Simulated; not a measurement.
**K, fcc: geometry optimisation**

All numbers below come from DFT, r2SCAN, plane waves (500 eV) with PAW, scalar-relativistic. (PAW data from PBE, frozen cores regenerated.)

k-point mesh 8×8×8, Fermi-Dirac smearing 0.1 eV, no spin polarisation. Cell and atoms relax.

Starting structure:

```yaml
crystal:
  lattice:
    - [0.0, 3.2915437429, 3.2915437429]
    - [3.2915437429, 0.0, 3.2915437429]
    - [3.2915437429, 3.2915437429, 0.0]
  atoms:
    - { symbol: K, position: [0.0, 0.0, 0.0] }
hamiltonian:
  xc: r2scan
  pseudopotentials:
    kind: paw
    paw:
      K: "pseudopotentials/K.paw"
basis:
  ecutwfc: 500
  fft_grid_basis: typed
kpoints:
  mp_grid: { grid: [8, 8, 8], shift: [0, 0, 0] }
magnetization:
  spin_polarized: false
scf:
  occupations: { method: fermi_dirac, width: 0.1 }
relax:
  max_steps: 60
  f_tol: 0.01
  cell: {}
```

**Question.** The pressure at the start is 0.3 GPa. By how much does the volume change?

**Answer.** From 71.32 to 76.57 Å³ per atom, 7.4 %. The final cell has a = 6.741 Å.

**Question.** How much energy does the relaxation gain?

**Answer.** 5.1 meV per atom.

Path of the relaxation (the plane waves are chosen anew near the end, which can shift the energy a little):

| step | E − E(final) (meV/atom) | V (Å³/atom) | P (GPa) | max force (eV/Å) |
| --- | --- | --- | --- | --- |
| 0 | 5.11 | 71.323 | 0.30 | 0.000 |
| 1 | 3.96 | 71.983 | 0.26 | 0.000 |
| 2 | 0.16 | 76.569 | 0.02 | 0.000 |
| 3 | 0.00 | 76.569 | 0.02 | 0.000 |

Cost: the r2SCAN relaxation behind this took 16 s (wall time) on one thread of Intel Xeon Platinum 8259CL (Skylake/Cascade Lake). Command: `dft run input.yaml --threads 1 --pin off --max-ram 3584MiB --backend cpu --events-out ev --progress --plain --runs-dir out`. The host was shared with other jobs. The program was a development build.
